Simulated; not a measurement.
**Calculated with an electronic-structure code: ThB₆, relaxation**

input.yaml:

```yaml
crystal:
  lattice:
    - [4.03298645, -0.0191037, 0.00152258]
    - [-0.0191037, 4.03338434, 0.01460794]
    - [0.00152258, 0.01460794, 4.02186054]
  atoms:
    - { symbol: B, position: [0.220106, 0.498824, 0.473452] }
    - { symbol: B, position: [0.48756, 0.218728, 0.46168] }
    - { symbol: B, position: [0.804917, 0.48966, 0.467799] }
    - { symbol: B, position: [0.488579, 0.849988, 0.524703] }
    - { symbol: B, position: [0.503349, 0.520722, 0.200511] }
    - { symbol: B, position: [0.519481, 0.516593, 0.829472] }
    - { symbol: Th, position: [0.020133, 0.002514, 0.002062] }
kpoints:
  mp_grid: { grid: [5, 5, 5], shift: [0.0, 0.0, 0.0] }
magnetization:
  spin_polarized: false
scf:
  occupations: { method: cold, width: 0.0286 }
  lower_state_search: "off"
hamiltonian:
  pseudopotentials: { kind: paw }
  xc: r2scan
basis:
  ecutwfc: 500
  fft_grid_basis: typed
relax:
  max_steps: 60
  cell: { p_target: 0.0 }
  f_tol: 0.03
output:
  forces: true
  stress: true
  eigenvalues: true
  bader: false
  populations: true
  elf: true
  write_potential: true
  volumetric_format: npy
  dos:
    e_range: [-12, 8]
    de: 0.05
    projected: { site_lists: { B: [B], Th: [Th] } }
  write_density: true
checkpoint:
  read: saved_state
```

Run with:

```bash
dft run input.yaml --threads 2 --pin off --max-ram 2560MiB --backend cpu --events-out ev --progress --plain --runs-dir out
```

Origin of the cell: a known structure type with other elements, at an estimated volume, so it need not be a known compound.

The saved state is a converged single point of the same cell.

Excerpt of the output:

```
SCF iter   1: F=—  HF=-14185.808267 eV  Δρ=7.16e-4  dr2=2.72e-5  dr2_τ=2.26e-3
SCF iter   2: F=—  HF=-14185.812097 eV  S|Δr|=    0.00e0  Δρ=3.71e-4  dr2=6.94e-6  dr2_τ=3.83e-5
SCF iter   3: F=—  HF=-14185.812250 eV  S|Δr|=    0.00e0  Δρ=3.63e-5  dr2=2.00e-7  dr2_τ=3.26e-7
SCF iter   4: F=-14185.812253 eV  HF=-14185.812253 eV  S|Δr|=    0.00e0  Δρ=9.07e-6  dr2=2.99e-8  dr2_τ=8.06e-9
relax step   1: F+E_penalty+E_count = -14185.812253 eV  Δ(F+E_penalty+E_count) = +0.000e0 eV  max|allowed force component| = 5.866e0 eV/Å  Δτ_max = 0.0000 Å  P = +19.063 GPa  Ω = 65.420 Å³  ( […]
relax step   2: F+E_penalty+E_count = -14187.007522 eV  Δ(F+E_penalty+E_count) = -1.195e0 eV  max|allowed force component| = 2.639e0 eV/Å  Δτ_max = 0.1953 Å  P = +4.577 GPa  Ω = 68.645 Å³  en […]
relax step   3: F+E_penalty+E_count = -14187.552110 eV  Δ(F+E_penalty+E_count) = -5.446e-1 eV  max|allowed force component| = 9.005e-2 eV/Å  Δτ_max = 0.1262 Å  P = +0.565 GPa  Ω = 69.185 Å³ […]
relax step   4: F+E_penalty+E_count = -14187.558256 eV  Δ(F+E_penalty+E_count) = -6.147e-3 eV  max|allowed force component| = 6.214e-2 eV/Å  Δτ_max = 0.0053 Å  P = +0.232 GPa  Ω = 69.294 Å³ […]
relax step   5: F+E_penalty+E_count = -14187.559172 eV  Δ(F+E_penalty+E_count) = -9.159e-4 eV  max|allowed force component| = 5.709e-2 eV/Å  Δτ_max = 0.0044 Å  P = +0.051 GPa  Ω = 69.356 Å³ […]
relax step   6: F+E_penalty+E_count = -14187.559724 eV  Δ(F+E_penalty+E_count) = -5.520e-4 eV  max|allowed force component| = 3.817e-2 eV/Å  Δτ_max = 0.0031 Å  P = -0.073 GPa  Ω = 69.398 Å³ […]
relax step   7: F+E_penalty+E_count = -14187.560258 eV  Δ(F+E_penalty+E_count) = -5.339e-4 eV  max|allowed force component| = 2.111e-2 eV/Å  Δτ_max = 0.0023 Å  P = -0.052 GPa  Ω = 69.389 Å³ […]
relax step   8: F+E_penalty+E_count = -14187.560362 eV  Δ(F+E_penalty+E_count) = -1.038e-4 eV  max|allowed force component| = 2.366e-2 eV/Å  Δτ_max = 0.0034 Å  P = +0.013 GPa  Ω = 69.366 Å³ […]
relax step   9: F+E_penalty+E_count = -14187.559781 eV  Δ(F+E_penalty+E_count) = +5.810e-4 eV  max|allowed force component| = 2.643e-2 eV/Å  Δτ_max = 0.0047 Å  P = +0.032 GPa  Ω = 69.359 Å³ […]
relax step  10: F+E_penalty+E_count = -14187.560460 eV  Δ(F+E_penalty+E_count) = -9.779e-5 eV  max|allowed force component| = 9.774e-3 eV/Å  Δτ_max = 0.0033 Å  P = +0.015 GPa  Ω = 69.366 Å³ […]
relax step  11: F+E_penalty+E_count = -14187.561552 eV  Δ(F+E_penalty+E_count) = -1.093e-3 eV  max|allowed force component| = 9.774e-3 eV/Å  Δτ_max = 0.0000 Å  P = +0.026 GPa  Ω = 69.366 Å³  stress off target by 5.31e-2 GPa […]
relax step  12: F+E_penalty+E_count = -14187.561563 eV  Δ(F+E_penalty+E_count) = -1.020e-5 eV  max|allowed force component| = 1.349e-3 eV/Å  Δτ_max = 0.0014 Å  P = +0.011 GPa  Ω = 69.371 Å³ […]
relax step  13: F+E_penalty+E_count = -14187.561565 eV  Δ(F+E_penalty+E_count) = -2.451e-6 eV  max|allowed force component| = 1.350e-3 eV/Å  Δτ_max = 0.0000 Å  P = +0.011 GPa  Ω = 69.371 Å³  stress off target by 2.68e-2 GPa […]
SCF 13 converged in 3 iterations: F = -14187.561558 eV  dr2 = 2.86e-11
basis re-selected at this cell: Δ(F+E_penalty+E_count) = -2.451e-6 eV, ΔP = +0.000 GPa vs the last step (what re-selecting the basis moved, of the pressure what is left beyond the Pulay corre […]
SCF converged after 3 iterations
Stability not checked: this state was not tested for a lower state beside it, because cold or Methfessel-Paxton smearing, or corrected tetrahedra, fill the levels in a way that the test cannot read (fill_not_monotonic; […]
Free energy (F): -14187.561558 eV
F+E_penalty+E_count: -14187.561565 eV  (lagrangian_ev)
Harris-Foulkes:  -14187.561558 eV  (|F-HF|=1.27e-11)
Internal energy: -14187.561558 eV  (E = F + TS)
E sigma→0 (E₀):  -14187.561558 eV
Entropy (-TS):   0.000000 eV (0.000 meV/atom)
Fermi energy:    14.582355 eV
--- Per-component energies (eV) ---
  E_band       = 75.969921
  E_kinetic    = 530.883605
  E_local      = -395.013575  (includes V_loc(G=0)·N_el)
  E_nonlocal   = 226.852960
  E_hartree    = 100.656974
  E_xc         = -564.467537
  E_vxc        = -447.351666  (∫ρ·V_xc dr)
  E_paw        = -12558.069074  (= ΣΔE_a)
  E_vpaw       = -62.311492  (= ΣTr[D̂ρ^β])
  E_aug_tail   = -0.000009  (compensation charges beyond the density's cutoff)
  E_vtau       = 21.596108  (kinetic-family band-sum trace: ∫τ·v_τ [+ j·A + Jᵃ·Aᵃ] dr)
  E_ewald      = -1528.442048
  E_core_change = 0.037147  (= ΣΔE_core)
  E_smearing   = 0.000000  (= −TS)
  E_count      = -0.000007  (occupations off the electron count; not in F)
  Σ components = -14187.561558   (vs F -14187.561558, Δ=0.00e0)
--- Forces (eV/Å), atoms counted from 1 ---
  atom   1  B      0.000889    -0.001352     0.001048
  atom   2  B      0.000440     0.000257    -0.000393
  atom   3  B     -0.000657     0.000157    -0.000495
  atom   4  B     -0.000795     0.000249     0.000000
  atom   5  B      0.000416     0.000294     0.000195
  atom   6  B     -0.000463    -0.000020    -0.000234
  atom   7  Th     0.000148     0.000401    -0.000104
  max |Σ_I F_I| component: 2.17e-5 eV/Å
--- Stress (GPa, compression-positive) ---
        0.026662      -0.000946      -0.001440
       -0.000946      -0.003238      -0.002365
       -0.001440      -0.002365       0.010052
  P = ⅓ Tr σ = 0.0112 GPa (0.112 kbar)
--- Relaxed structure (11 steps of the walk, 10 accepted, 2 SCFs on fresh bases) ---
  F+E_penalty+E_count = -14187.561565 eV   max|allowed force component| = 1.350e-3 eV/Å   (the final SCF, on the basis selected at the relaxed cell)
  beside F it holds: electron-count term
  cell:  # Å, volume = 69.3709 Å³
    - [4.108840, 0.015671, -0.015684]
    - [0.015623, 4.109075, -0.015534]
    - [-0.015658, -0.015557, 4.108970]
  atoms:
    - { symbol: B, position: [0.203820, 0.515846, 0.492261] }
    - { symbol: B, position: [0.508253, 0.211381, 0.492297] }
    - { symbol: B, position: [0.808786, 0.511899, 0.496207] }
    - { symbol: B, position: [0.504361, 0.816341, 0.496191] }
    - { symbol: B, position: [0.504337, 0.511903, 0.191759] }
    - { symbol: B, position: [0.508270, 0.515811, 0.796720] }
    - { symbol: Th, position: [0.006298, 0.013848, -0.005756] }
--- Löwdin populations: 7 sites ---
  site symbol       q [e]
     0      B      3.1650
     1      B      3.1650
     2      B      3.1650
     3      B      3.1650
     4      B      3.1650
     5      B      3.1650
     6     Th     10.9032
  spilling = 0.003558 (of n_electrons = 30.000000)
```

Before:

Space group P1 (No. 1); the run's cell has a = 4.033 Å, b = 4.033 Å, c = 4.022 Å, α = 89.58°, β = 89.96°, γ = 90.54°. Shortest distances: B–B 1.49 Å, B–Th 2.77 Å.

The relaxed structure.

Space group R-3m (No. 166); the run's cell has a = 4.109 Å, b = 4.109 Å, c = 4.109 Å, α = 90.43°, β = 90.44°, γ = 89.56°. Shortest distances: B–B 1.62 Å, B–Th 3.01 Å.

| Property | Result |
| --- | --- |
| Free energy lowered by | 249.9 meV/atom |
| Volume change | 6.04 % |
| Final pressure | 0.01 GPa |
| Relaxation steps listed | 13 |

Caveats: no spin-orbit coupling, though heavy elements are present; the given cell is far from equilibrium, with atoms too close or a volume far off; the k mesh is coarse if the cell is a metal.

Time: 2.4 min on 2 threads of Arm Neoverse V2, with other jobs on the host, peak memory 0.51 GiB, from a saved density.
